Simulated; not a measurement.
Migration: Na started in the widest void in zincblende AlN, 65 atoms, charge +1

All numbers below come from an electronic-structure code, DFT, PBEsol, PAW, plane waves.

Command:

```sh
dft run in.yaml --threads 8 --pin off --max-ram 118750MiB --runs-dir r --events-out ev --progress --plain --backend cuda --devices 0, --max-vram 170GiB
```

The input less its lattice and atoms:

```yaml
crystal:
  symmetry: { detect: false }
kpoints:
  mp_grid: { grid: [1, 1, 1], shift: [0.25, 0.25, 0.25] }
hamiltonian:
  xc: pbesol
total_charge: 1
scf:
  occupations: { method: fermi_dirac, width: 0.01 }
neb:
  images: 5
  f_tol: 0.06
  max_iterations: 90
  relax_end_points: true
```

First end, relaxed:

```xyz
65
Lattice="8.7554 0.0000 0.0000 0.0000 8.7554 0.0000 0.0000 0.0000 8.7554" Properties=species:S:1:pos:R:3 pbc="T T T"
Al    8.7538    8.7546    8.7522
Al    8.7260    8.7265    4.3757
Al    8.7259    4.3781    8.7240
Al    8.7511    4.3835    4.3812
Al    4.3772    8.7266    8.7242
Al    4.3830    8.7515    4.3813
Al    4.3830    4.3835    8.7492
Al    4.5154    4.5153    4.5133
Al    2.1828    2.1833    8.7487
Al    2.0529    2.0528    4.5085
Al    2.1879    6.5959    8.7244
Al    2.1834    6.5710    4.3811
Al    6.5951    2.1888    8.7245
Al    6.5706    2.1837    4.3812
Al    6.5673    6.5679    8.7526
Al    6.5960    6.5966    4.3759
Al    2.1828    8.7510    2.1810
Al    2.1880    8.7269    6.5934
Al    2.0525    4.5109    2.0503
Al    2.1833    4.3834    6.5688
Al    6.5951    8.7269    2.1863
Al    6.5673    8.7549    6.5656
Al    6.5705    4.3834    2.1815
Al    6.5960    4.3784    6.5943
Al    8.7506    2.1833    2.1809
Al    8.7262    2.1887    6.5936
Al    8.7261    6.5959    2.1862
Al    8.7544    6.5679    6.5654
Al    4.5102    2.0532    2.0512
Al    4.3830    2.1837    6.5687
Al    4.3829    6.5710    2.1814
Al    4.3776    6.5967    6.5944
N     1.0938    1.0941    1.0918
N     1.0220    1.0227    5.5442
N     1.0219    5.5467    1.0201
N     1.0940    5.4756    5.4733
N     5.5456    1.0230    1.0205
N     5.4752    1.0944    5.4732
N     5.4752    5.4755    1.0922
N     5.5485    5.5492    5.5468
N     3.2843    3.2847    1.0916
N     3.2845    3.2849    5.4742
N     3.2847    7.6629    1.0888
N     3.2846    7.6628    5.4765
N     7.6624    3.2852    1.0888
N     7.6622    3.2853    5.4765
N     7.6619    7.6627    1.0843
N     7.6624    7.6629    5.4813
N     3.2843    1.0940    3.2825
N     3.2847    1.0910    7.6605
N     3.2845    5.4765    3.2825
N     3.2846    5.4787    7.6605
N     7.6624    1.0911    3.2828
N     7.6620    1.0867    7.6603
N     7.6623    5.4787    3.2830
N     7.6623    5.4837    7.6605
N     1.0934    3.2847    3.2824
N     1.0906    3.2852    7.6606
N     1.0907    7.6629    3.2830
N     1.0860    7.6626    7.6601
N     5.4760    3.2849    3.2826
N     5.4784    3.2852    7.6604
N     5.4783    7.6628    3.2828
N     5.4830    7.6629    7.6607
Na    3.2851    3.2874    3.2843
```

The last end differs by the jump below and was relaxed too.

Atom 65 (Na) jumps. The converged band:

| image | path length (Å) | energy (eV) | x of the mover (Å) | y (Å) | z (Å) |
| --- | --- | --- | --- | --- | --- |
| 0 | 0.00 | 0.000 | 3.285 | 3.287 | 3.284 |
| 1 | 0.37 | 0.302 | 3.440 | 3.441 | 3.130 |
| 2 | 0.75 | 0.981 | 3.633 | 3.634 | 2.936 |
| 3 | 1.12 | 1.348 | 3.840 | 3.840 | 2.729 |
| 4 | 1.50 | 0.954 | 4.048 | 4.048 | 2.520 |
| 5 | 1.87 | 0.224 | 4.241 | 4.241 | 2.327 |
| 6 | 2.24 | -0.061 | 4.379 | 4.380 | 2.188 |

Highest image (3):

```
Al N Na
1.0
     8.75544    0.00000    0.00000
     0.00000    8.75544    0.00000
     0.00000    0.00000    8.75544
Al N Na
32 32 1
Direct
  0.99843 0.99850 0.99851
  0.00099 0.00105 0.50043
  0.99613 0.49973 0.99467
  0.99915 0.50121 0.50227
  0.49967 0.99620 0.99467
  0.50114 0.99922 0.50227
  0.49759 0.49766 0.99553
  0.51135 0.51141 0.53166
  0.24500 0.24507 0.99384
  0.25011 0.25018 0.49955
  0.24949 0.75393 0.99586
  0.24516 0.75585 0.50461
  0.75386 0.24956 0.99586
  0.75578 0.24523 0.50461
  0.74701 0.74708 0.00277
  0.75401 0.75408 0.50023
  0.24740 0.99913 0.24851
  0.24926 0.00099 0.74881
  0.21818 0.51060 0.23838
  0.24754 0.50124 0.75052
  0.75491 0.99627 0.25005
  0.75124 0.99861 0.75118
  0.75439 0.49778 0.25208
  0.75502 0.49976 0.75370
  0.99906 0.24747 0.24851
  0.00092 0.24933 0.74881
  0.99620 0.75498 0.25005
  0.99856 0.75130 0.75118
  0.51054 0.21826 0.23838
  0.50117 0.24761 0.75052
  0.49771 0.75446 0.25208
  0.49969 0.75508 0.75370
  0.12300 0.12307 0.12373
  0.12690 0.12697 0.62324
  0.11423 0.63499 0.11499
  0.12308 0.62628 0.62699
  0.63492 0.11429 0.11499
  0.62622 0.12315 0.62699
  0.61993 0.62000 0.13010
  0.63527 0.63534 0.63607
  0.36819 0.36826 0.11170
  0.37654 0.37661 0.62546
  0.37458 0.87668 0.12352
  0.37523 0.87704 0.62695
  0.87661 0.37465 0.12352
  0.87697 0.37530 0.62695
  0.87366 0.87373 0.12334
  0.87729 0.87736 0.62553
  0.37638 0.12443 0.37358
  0.37525 0.12333 0.87305
  0.36876 0.63864 0.38171
  0.37453 0.62647 0.87359
  0.87697 0.12331 0.37484
  0.87720 0.12460 0.87285
  0.87660 0.62651 0.37563
  0.87373 0.62694 0.87635
  0.12437 0.37644 0.37358
  0.12326 0.37532 0.87305
  0.12324 0.87703 0.37484
  0.12453 0.87727 0.87285
  0.63857 0.36882 0.38171
  0.62640 0.37460 0.87359
  0.62644 0.87667 0.37563
  0.62687 0.87379 0.87635
  0.43853 0.43860 0.31173
```

Problem. What are the barriers forward and back?

Solution. 1.348 eV forward and 1.409 eV back, at the single k point (¼, ¼, ¼) without its symmetry partners and without charge corrections. The two differ because the ends are different sites or relaxed into different distortions; from the lower end the barrier is the larger one. The one k point singles out an axis, so the ends can be distorted along it and jumps that symmetry makes equal can differ. The highest image climbed; that it is a first-order saddle isn't proved.

Time: 15 s of wall time on one NVIDIA GB200 with 8 processor threads, on a host shared with other runs; peak host memory 2 GiB.
